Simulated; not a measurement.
Level of theory: DFT PBE, scalar-relativistic, plane waves, PAW. All cells share a 420 eV cutoff and Γ-centred k meshes spaced at most about 0.3 Å⁻¹ (about 0.25 or finer for metals, 2π included). Cells run with spin keep no moment; the others have no spin polarisation.

Temperature and zero-point effects are left out.

Two relaxed structures of Ti3NO2:

A.

```cif
data_structure
_symmetry_space_group_name_H-M 'P2_1/m'
_symmetry_Int_Tables_number 11
_cell_length_a 5.2288
_cell_length_b 2.9680
_cell_length_c 7.6012
_cell_angle_alpha 90.000
_cell_angle_beta 91.378
_cell_angle_gamma 90.000
_cell_volume 117.93
loop_
_atom_site_label
_atom_site_type_symbol
_atom_site_symmetry_multiplicity
_atom_site_Wyckoff_symbol
_atom_site_fract_x
_atom_site_fract_y
_atom_site_fract_z
_atom_site_occupancy
Ti1 Ti 2 e 0.08357 0.75000 0.34890 1
Ti2 Ti 2 e 0.57286 0.25000 0.35339 1
Ti3 Ti 2 e 0.21300 0.25000 0.00684 1
N1 N 2 e 0.24569 0.25000 0.50325 1
O1 O 2 e 0.89324 0.25000 0.17948 1
O2 O 2 e 0.42261 0.75000 0.15940 1
```

B.

```cif
data_structure
_symmetry_space_group_name_H-M 'P-6m2'
_symmetry_Int_Tables_number 187
_cell_length_a 2.8573
_cell_length_b 2.8573
_cell_length_c 8.3237
_cell_angle_alpha 90.000
_cell_angle_beta 90.000
_cell_angle_gamma 120.000
_cell_volume 58.85
loop_
_atom_site_label
_atom_site_type_symbol
_atom_site_symmetry_multiplicity
_atom_site_Wyckoff_symbol
_atom_site_fract_x
_atom_site_fract_y
_atom_site_fract_z
_atom_site_occupancy
Ti1 Ti 2 i 0.66667 0.33333 0.84064 1
Ti2 Ti 1 f 0.66667 0.33333 0.50000 1
N1 N 1 a 0.00000 0.00000 0.00000 1
O1 O 2 g 0.00000 0.00000 0.33371 1
```

Question: Which form is favoured at zero pressure, and by what margin per atom?

Answer: A is lower, by 52 meV/atom. A has N and O ordered on rock salt sites, space group P2_1/m (No. 11), 9.8 Å³/atom and no gap on its mesh; B has N and O ordered on tungsten carbide sites, space group P-6m2 (No. 187), 9.8 Å³/atom and no gap. In A, around Ti on its first site lie 3 N at 2.06–2.08 Å, 3 O at 2.19–2.31 Å and 9 Ti at 2.86–3.06 Å; N has 6 Ti at 2.06–2.08 Å; O on its first site has 6 Ti at 2.12–2.19 Å; 3 more sites not described. In B, Ti on a site of symmetry 3m is surrounded by 3 N at 2.12 Å, 3 O at 2.20 Å, 1 Ti at 2.65 Å and 7 Ti at 2.84–2.86 Å; N has 6 Ti at 2.12 Å; O is surrounded by 6 Ti at 2.15–2.20 Å; 1 more site not described. Origin: A, invented, then shaken at random and relaxed again; B, invented.

A magnetic state wasn't ruled out in cells without spin, among them P2_1/m. Cells relaxed within their symmetry can be saddle points.
